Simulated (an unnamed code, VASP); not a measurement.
# Cross-check of Al27TeN26 (Te_N) between VASP and the unnamed code

Aim: how closely do two programs agree when they are given the same cell, functional and k mesh? Of the first pair: The structure shown is the start of the unnamed-code relaxation below; VASP solves that cell, so the two are compared at the walk's first step.

Calculated with the unnamed code; plane waves, with VASP 6.6.1 beside it; r2SCAN.

## Step 1: The starting structure

The cell holds 54 atoms: 27 Al, 26 N and 1 Te. Its edges and angles: a = 9.269 Å, b = 9.269 Å, c = 9.269 Å, α = 60.0°, β = 60.0°, γ = 60.0°. It derives from AlN (AlN (F-43m)). Nearest the centre at fractional (0.417, 0.417, 0.417): Te54 at 0.05 Å, Al15 at 1.86 Å, Al23 at 1.88 Å, Al14 at 1.89 Å, Al17 at 1.93 Å, N32 at 3.05 Å, N33 at 3.06 Å, N40 at 3.06 Å. The cell carries charge +1.

As a file:

```cif
data_structure
_symmetry_space_group_name_H-M 'P 1'
_symmetry_Int_Tables_number 1
_cell_length_a 9.2690
_cell_length_b 9.2690
_cell_length_c 9.2690
_cell_angle_alpha 60.000
_cell_angle_beta 60.000
_cell_angle_gamma 60.000
_cell_volume 563.10
loop_
_atom_site_label
_atom_site_type_symbol
_atom_site_fract_x
_atom_site_fract_y
_atom_site_fract_z
_atom_site_occupancy
Al1 Al 0.00185 0.00170 0.00301 1
Al2 Al 0.00219 0.99352 0.33441 1
Al3 Al 0.00262 0.00431 0.66110 1
Al4 Al 0.99889 0.32958 0.00637 1
Al5 Al 0.00635 0.33287 0.33074 1
Al6 Al 0.00473 0.33552 0.66510 1
Al7 Al 0.99552 0.66412 0.00538 1
Al8 Al 0.00395 0.66281 0.33700 1
Al9 Al 0.99849 0.66947 0.66116 1
Al10 Al 0.33220 0.00564 0.99501 1
Al11 Al 0.32872 0.00296 0.33050 1
Al12 Al 0.33606 0.00459 0.66419 1
Al13 Al 0.33271 0.33068 0.99687 1
Al14 Al 0.33062 0.33969 0.33013 1
Al15 Al 0.33955 0.33323 0.66292 1
Al16 Al 0.33774 0.66334 0.99578 1
Al17 Al 0.32971 0.67160 0.33583 1
Al18 Al 0.32950 0.67301 0.66524 1
Al19 Al 0.66010 0.00289 0.00192 1
Al20 Al 0.67112 0.99995 0.33492 1
Al21 Al 0.66263 0.00452 0.66316 1
Al22 Al 0.66348 0.33889 0.00150 1
Al23 Al 0.66500 0.32870 0.33383 1
Al24 Al 0.66673 0.33696 0.66919 1
Al25 Al 0.66459 0.67169 0.99504 1
Al26 Al 0.66740 0.67087 0.32714 1
Al27 Al 0.66310 0.67049 0.67046 1
N28 N 0.08156 0.08238 0.08972 1
N29 N 0.08075 0.07858 0.41935 1
N30 N 0.08453 0.08728 0.75117 1
N31 N 0.08524 0.42197 0.07923 1
N32 N 0.08660 0.41945 0.41692 1
N33 N 0.08884 0.41159 0.74878 1
N34 N 0.08367 0.74368 0.08666 1
N35 N 0.08780 0.75298 0.41202 1
N36 N 0.08105 0.74696 0.75651 1
N37 N 0.41475 0.08777 0.08606 1
N38 N 0.42095 0.07832 0.41434 1
N39 N 0.42075 0.08146 0.74467 1
N40 N 0.42128 0.41253 0.08623 1
N41 N 0.41131 0.42180 0.74885 1
N42 N 0.41347 0.75567 0.07957 1
N43 N 0.41374 0.74626 0.42259 1
N44 N 0.42000 0.75169 0.75146 1
N45 N 0.74379 0.08446 0.08753 1
N46 N 0.75557 0.08104 0.41215 1
N47 N 0.74752 0.07959 0.75006 1
N48 N 0.74427 0.42109 0.08243 1
N49 N 0.75023 0.41037 0.41958 1
N50 N 0.74814 0.42052 0.75335 1
N51 N 0.74795 0.74777 0.08100 1
N52 N 0.74657 0.75057 0.41352 1
N53 N 0.75417 0.74778 0.75315 1
Te54 Te 0.41319 0.42304 0.41603 1
```

## Step 2: unnamed code: relaxation, r2SCAN

The unnamed code runs on its PAW soft_1 files.

The two programs are compared at the cell with which this relaxation starts, whose forces are those of its first step.

The input, input.yaml:

```yaml
crystal:
  lattice:
    - [0.0, 2.18472995, 2.18472995]
    - [2.18472995, 0.0, 2.18472995]
    - [2.18472995, 2.18472995, 0.0]
  atoms:
    - { symbol: Al, position: [0.0, 0.0, 0.0] }
    - { symbol: "N", position: [0.25, 0.25, 0.25] }
  supercell: [3, 3, 3]
  defects: [{ substitution: { at: 27, symbol: Te } }]
total_charge: 1
basis:
  ecutwfc: 500
  xc_grid: 2
hamiltonian:
  xc: r2scan
  pseudopotentials: { kind: paw, paw: { folder: soft_1 } }
kpoints:
  mp_grid: { grid: [1, 1, 1], shift: [0.25, 0.25, 0.25] }
scf:
  occupations: { method: fixed }
  max_iter: 100
output:
  forces: true
  charged_corrections: { epsilon: 4.64, static_epsilon: 8.51 }
relax:
  f_tol: 0.02
  max_steps: 80
  random_displacement: { amplitude: 0.05, seed: 6510 }
checkpoint:
  write: "../qp1.relax.run"
  compress: false
  write_wavefunctions: true
  write_every: 100000
```

On the command line:

```sh
$ dft run input.yaml --threads 4 --pin off --max-ram 7536MiB --backend cpu --events-out ev --progress --plain --runs-dir out
```

Numbers of over 12 decimals in the logs are rounded to 6 here.

The program printed:

```text
Engine: dft, x86_64-unknown-linux-gnu
Pseudopotentials: kind: paw
Pseudopotential: Al, paw, valence charge 3, recommended cutoff 500 eV (meta_gga), soft_1/Al.paw
Pseudopotential: N, paw, valence charge 5, recommended cutoff 500 eV (meta_gga), soft_1/N.paw
Pseudopotential: Te, paw, valence charge 16, recommended cutoff 500 eV (meta_gga), soft_1/Te.paw
Functional definition: r2SCAN
  parameter k0 = 0.174
  parameter k1 = 0.065
  parameter a1 = 4.9479
  exchange = r2scan_x(k0 = k0, k1 = k1, a1 = a1)
  correlation = r2scan_c
Crystal: 54 atoms, lattice volume = 563.102 Å³
Basis set: ecut = 500 eV, 14331 PW (Γ), exchange–correlation on 144×144×144 points (8 copies of the dense FFT grid, shifted against one another)
Bands: 167, of which v1, the nominal top of the filled ones, is band 113 counted from 1 (112 counted from 0)
Symmetry: 1 space group operations
k-points: 1
Non-local potential: Al, projectors of the file, l = 0: 2, l = 1: 2, l = 2: 1
Non-local potential: N, projectors of the file, l = 0: 2, l = 1: 2, l = 2: 1
Non-local potential: Te, projectors of the file, l = 0: 2, l = 1: 2, l = 2: 2, l = 3: 1
PAW form: soft (Blöchl's): semilocal exchange-correlation on the pseudo side does not see the compensation charge
PAW frozen core: Al, regenerated for the run's functional (the file was generated under x = pbe(κ = 0.804, μ = 0.219515), c = pbe(β = 0.066725))
PAW frozen core: N, regenerated for the run's functional (the file was generated under x = pbe(κ = 0.804, μ = 0.219515), c = pbe(β = 0.066725))
PAW frozen core: Te, regenerated for the run's functional (the file was generated under x = pbe(κ = 0.804, μ = 0.219515), c = pbe(β = 0.066725))
PAW one-centre angular grid: Al, 302 points (default); XC on 160 Gauss nodes
PAW one-centre angular grid: N, 302 points (default); XC on 160 Gauss nodes
PAW one-centre angular grid: Te, 590 points (default); XC on 160 Gauss nodes
Initial density: superposition of atomic densities (chi_scale 0.1, normalization cell, long waves kept (reshape's long-wave potential 0.37 eV rms))
Initial wavefunctions: pseudopotential atomic-orbital guess
Functional: x = r2scan, c = r2scan; τ floored in thin density (d = 2e-4 eV/Å³)
SCF iter   1: F=—  HF=-31687.938027 eV  |F-HF|=—  |Δ(HF+E_count)|=         —  Δρ=1.37e-1  dr2=1.30e2  dr2_τ=1.45e1  ethr=3.10e-3  ⟨swp⟩=6.0  Hψ=586  notcnv=0  defer=51
preconditioner: auto → Resta (q_TF=auto, 2.343 Å⁻¹)  ε∞=3.3  [insulator: Δε(μ)=4.464 eV  Ē_g=15.223 eV  n_scr=112 (ndim 8)  ℏωp=23.0 eV  f_vac=0.000  ε∞_Penn≈3.3]
SCF iter   2: F=—  HF=-31656.211680 eV  |F-HF|=—  |Δ(HF+E_count)|=    3.17e1  Δρ=4.84e-2  dr2=1.04e1  dr2_τ=2.81e0  ethr=3.10e-3  ⟨swp⟩=4.0  Hψ=376  notcnv=0  defer=52
SCF iter   3: F=—  HF=-31658.297770 eV  |F-HF|=—  |Δ(HF+E_count)|=    2.09e0  Δρ=2.41e-2  dr2=2.32e0  dr2_τ=1.24e-1  ethr=3.10e-3  ⟨swp⟩=4.0  Hψ=294  notcnv=0  defer=52
SCF iter   4: F=—  HF=-31658.515675 eV  |F-HF|=—  |Δ(HF+E_count)|=   2.18e-1  Δρ=2.93e-3  dr2=3.48e-2  dr2_τ=5.17e-3  ethr=1.03e-3  ⟨swp⟩=3.0  Hψ=207  notcnv=0  defer=52
SCF iter   5: F=—  HF=-31658.519441 eV  |F-HF|=—  |Δ(HF+E_count)|=   3.77e-3  Δρ=1.13e-3  dr2=6.66e-3  dr2_τ=1.09e-3  ethr=1.54e-5  ⟨swp⟩=3.0  Hψ=292  notcnv=0  defer=52
SCF iter   6: F=—  HF=-31658.518539 eV  |F-HF|=—  |Δ(HF+E_count)|=   9.02e-4  Δρ=3.19e-4  dr2=5.28e-4  dr2_τ=5.79e-5  ethr=2.95e-6  ⟨swp⟩=2.0  Hψ=221  notcnv=0  defer=52
SCF iter   7: F=—  HF=-31658.518644 eV  |F-HF|=—  |Δ(HF+E_count)|=   1.05e-4  Δρ=6.93e-5  dr2=2.50e-5  dr2_τ=2.08e-6  ethr=2.34e-7  ⟨swp⟩=2.0  Hψ=237  notcnv=0  defer=52
SCF iter   8: F=-31658.518647 eV  HF=-31658.518648 eV  |F-HF|=8.13e-7  |Δ(HF+E_count)|=   3.74e-6  Δρ=2.23e-5  dr2=2.44e-6  dr2_τ=3.61e-7  ethr=4.42e-9  ⟨swp⟩=4.0  Hψ=505  notcnv=0
SCF 1 converged in 8 iterations: F = -31658.518647 eV  dr2 = 2.44e-6
  greatest PAW one-centre occupation: 0.999 electrons in one spin orbital (limit 2), on the Te atom at site 27 (counted from 0), in its partial waves of l = 2
relax step   1: F+E_penalty+E_count = -31658.51864697 eV  Δ(F+E_penalty+E_count) = +0.000e0 eV  max|allowed force component| = 1.414e1 eV/Å  Δτ_max = 0.0000 Å  (8 SCF iters, dr2 threshold 1.00e-5 eV, accepted)
Initial density: handed on by an earlier stage of this run
Initial wavefunctions: those handed on with the density
iter 1 solved again at ethr=1.30e-4 eV; its pass at ethr=3.10e-3 eV (dr2=2.93e-1 eV) is discarded
SCF iter   1: F=—  HF=-31670.772418 eV  |F-HF|=—  |Δ(HF+E_count)|=         —  Δρ=8.26e-3  dr2=2.94e-1  dr2_τ=1.41e-1  ethr=1.30e-4  ⟨swp⟩=1.0  Hψ=692  notcnv=0  defer=52
preconditioner: auto → Resta (q_TF=auto, 2.343 Å⁻¹)  ε∞=3.7  [insulator: Δε(μ)=4.550 eV  Ē_g=14.102 eV  n_scr=112 (ndim 8)  ℏωp=23.0 eV  f_vac=0.000  ε∞_Penn≈3.7]
[...]
atom  18  N     -0.00105373    -0.00012373    -0.00010332
  atom  19  Al    -0.00023426     0.00131341     0.00157692
  atom  20  N     -0.00408472     0.00123204     0.00108629
  atom  21  Al     0.00139380     0.00288511     0.00103724
  atom  22  N      0.00010661    -0.00267644     0.00002605
  atom  23  Al     0.00085316    -0.00006561    -0.00148252
  atom  24  N      0.00132268    -0.00055968     0.00014787
  atom  25  Al     0.00156893     0.00139191     0.00387755
  atom  26  N     -0.00019030    -0.00133233    -0.00308852
  atom  27  Al     0.00139422     0.00201811     0.00095212
  atom  28  Te    -0.00006466    -0.00064914    -0.00241950
  atom  29  Al     0.00002378    -0.00010130    -0.00070758
  atom  30  N     -0.00110770    -0.00055168    -0.00265695
  atom  31  Al     0.00166394    -0.00161918     0.00001059
  atom  32  N      0.00098381     0.00052714    -0.00062406
  atom  33  Al    -0.00006152    -0.00085745     0.00069339
  atom  34  N     -0.00075784    -0.00250792    -0.00086328
  atom  35  Al     0.00227741    -0.00024751     0.00017843
  atom  36  N     -0.00212339     0.00040425     0.00095316
  atom  37  Al     0.00134034    -0.00205301    -0.00146850
  atom  38  N      0.00165535    -0.00018113     0.00009448
  atom  39  Al    -0.00138782    -0.00040327     0.00076096
  atom  40  N      0.00033246    -0.00045900     0.00050987
  atom  41  Al     0.00035174     0.00138904     0.00039804
[...]
atom  47  Al     0.00038910     0.00211643    -0.00055422
  atom  48  N      0.00027921    -0.00205107     0.00094773
  atom  49  Al     0.00037011     0.00061666     0.00084980
  atom  50  N      0.00085360     0.00001068    -0.00133150
  atom  51  Al     0.00039852    -0.00025909     0.00225992
  atom  52  N      0.00053629     0.00166223    -0.00166102
  atom  53  Al     0.00053330     0.00021445    -0.00004785
  atom  54  N     -0.00158902    -0.00288390    -0.00135119
  max |Σ_I F_I| component: 4.60e-3 eV/Å
--- Charged-cell corrections in eV (Makov–Payne, q = +1.000 e, ε = 8.510) ---
  F (periodic)     = -31676.333519  (uncorrected; the corrections below are reported, never added to it)
  E_corr1          = +0.295917  (monopole, q²α_M/2εL)
  F Makov-Payne    = -31676.037602  (F + E_corr1; no measured alignment; for a localised charge, not one spread in a band: unchecked)
  no potential alignment in this run, which stands beside a crystal: run the host's input off dft write-host-input, and read the two finished runs by dft place-levels (neither reads a slab, a wire or a sheet, whose cell leaves a vacuum)
--- Band table (eV) ---
  k-point 0: bands = [... 109 lower, 7.1509, 7.7635, 8.1180, 8.1184, 11.7095, 12.0123, 12.0123, 12.3693, ... 50 higher]
--- Relaxed structure (8 steps of the walk, 7 accepted, 0 SCFs on fresh bases) ---
  F+E_penalty+E_count = -31676.33351852 eV   max|allowed force component| = 4.156e-3 eV/Å
  atoms:
    - { symbol: Al, position: [-0.000456467, 0.000398608, -0.000497279] }
    - { symbol: N, position: [0.083619, 0.084497, 0.083589] }
    - { symbol: Al, position: [-0.00080712, 8.048916369935604e-5, 0.333559] }
    - { symbol: N, position: [0.083781, 0.084665, 0.415408] }
    - { symbol: Al, position: [-0.000428665, 0.000424188, 0.667042] }
    - { symbol: N, position: [0.083556, 0.084405, 0.749726] }
    - { symbol: Al, position: [-0.000806919, 0.334480, -0.000835329] }
    - { symbol: N, position: [0.083798, 0.416328, 0.083740] }
    - { symbol: Al, position: [-0.000790636, 0.334471, 0.333551] }
    - { symbol: N, position: [0.075626, 0.417884, 0.416968] }
    - { symbol: Al, position: [-0.00164847, 0.333360, 0.667410] }
    - { symbol: N, position: [0.075750, 0.417880, 0.756887] }
    - { symbol: Al, position: [-0.000434107, 0.667946, -0.000473077] }
    - { symbol: N, position: [0.083552, 0.750630, 0.083505] }
    - { symbol: Al, position: [-0.00166027, 0.668316, 0.332465] }
    - { symbol: N, position: [0.075729, 0.757806, 0.416977] }
    - { symbol: Al, position: [-0.00167883, 0.668341, 0.667431] }
    - { symbol: N, position: [0.083541, 0.750630, 0.749723] }
    - { symbol: Al, position: [0.333592, 9.329090557130826e-5, -0.000842238] }
    - { symbol: N, position: [0.415455, 0.084678, 0.083737] }
    - { symbol: Al, position: [0.333593, 0.000103683, 0.333546] }
    - { symbol: N, position: [0.417007, 0.076508, 0.416964] }
    - { symbol: Al, position: [0.332514, -0.00080168, 0.667410] }
    - { symbol: N, position: [0.417029, 0.076612, 0.756879] }
    - { symbol: Al, position: [0.333603, 0.334484, -0.000840946] }
    - { symbol: N, position: [0.417018, 0.417885, 0.075587] }
    - { symbol: Al, position: [0.313497, 0.314380, 0.313451] }
    - { symbol: Te, position: [0.416305, 0.417201, 0.416259] }
    - { symbol: Al, position: [0.313895, 0.314757, 0.724309] }
    - { symbol: N, position: [0.417129, 0.418001, 0.756690] }
    - { symbol: Al, position: [0.332510, 0.668327, -0.00170948] }
    - { symbol: N, position: [0.417014, 0.757816, 0.075694] }
    - { symbol: Al, position: [0.313872, 0.725242, 0.313841] }
    - { symbol: N, position: [0.417113, 0.757634, 0.417067] }
    - { symbol: Al, position: [0.332491, 0.668397, 0.667468] }
    - { symbol: N, position: [0.417088, 0.750718, 0.749812] }
    - { symbol: Al, position: [0.667078, 0.000434547, -0.000473232] }
    - { symbol: N, position: [0.749770, 0.084409, 0.083508] }
    - { symbol: Al, position: [0.667454, -0.000804563, 0.332466] }
    - { symbol: N, position: [0.756918, 0.076605, 0.416986] }
    - { symbol: Al, position: [0.667480, -0.000829962, 0.667440] }
    - { symbol: N, position: [0.749773, 0.084392, 0.749724] }
    - { symbol: Al, position: [0.667455, 0.333372, -0.00170147] }
    - { symbol: N, position: [0.756922, 0.417891, 0.075706] }
    - { symbol: Al, position: [0.724338, 0.314745, 0.313856] }
    - { symbol: N, position: [0.756740, 0.417996, 0.417075] }
    - { symbol: Al, position: [0.667533, 0.333348, 0.667473] }
    - { symbol: N, position: [0.749865, 0.417936, 0.749817] }
    - { symbol: Al, position: [0.667468, 0.668350, -0.00172068] }
    - { symbol: N, position: [0.749769, 0.750634, 0.083487] }
    - { symbol: Al, position: [0.667514, 0.668393, 0.332438] }
    - { symbol: N, position: [0.749851, 0.750719, 0.417035] }
    - { symbol: Al, position: [0.666473, 0.667319, 0.666419] }
    - { symbol: N, position: [0.749860, 0.750702, 0.749819] }
```

Run time: 99 s. Hardware: 4 threads of Intel Xeon Platinum 8259CL at 2.50GHz (Skylake/Cascade Lake), shared host; peak memory 1.3 GiB.

Reading the cycles: dr2 is the Hartree energy of the density residual (eV), the measure of convergence; HF is the Harris–Foulkes estimate of the energy, which meets the free energy F at convergence.

(Continued in part 2 of 3.)

[Lines on the potential files, build, host, timing and source positions are cut from VASP's logs without a mark.]

[Logs are printed without paths, hosts, clocks, repeated set-up lines and the standing remarks that a program may print on its own settings, such as how far it seeks lower states.]

[Hosts, paths, dates, database ids (printed as entryN), source tags and the programs' standing remarks are cut or masked in the printed files.]

[VASP runs that did not converge can be left out without a line of their own.]
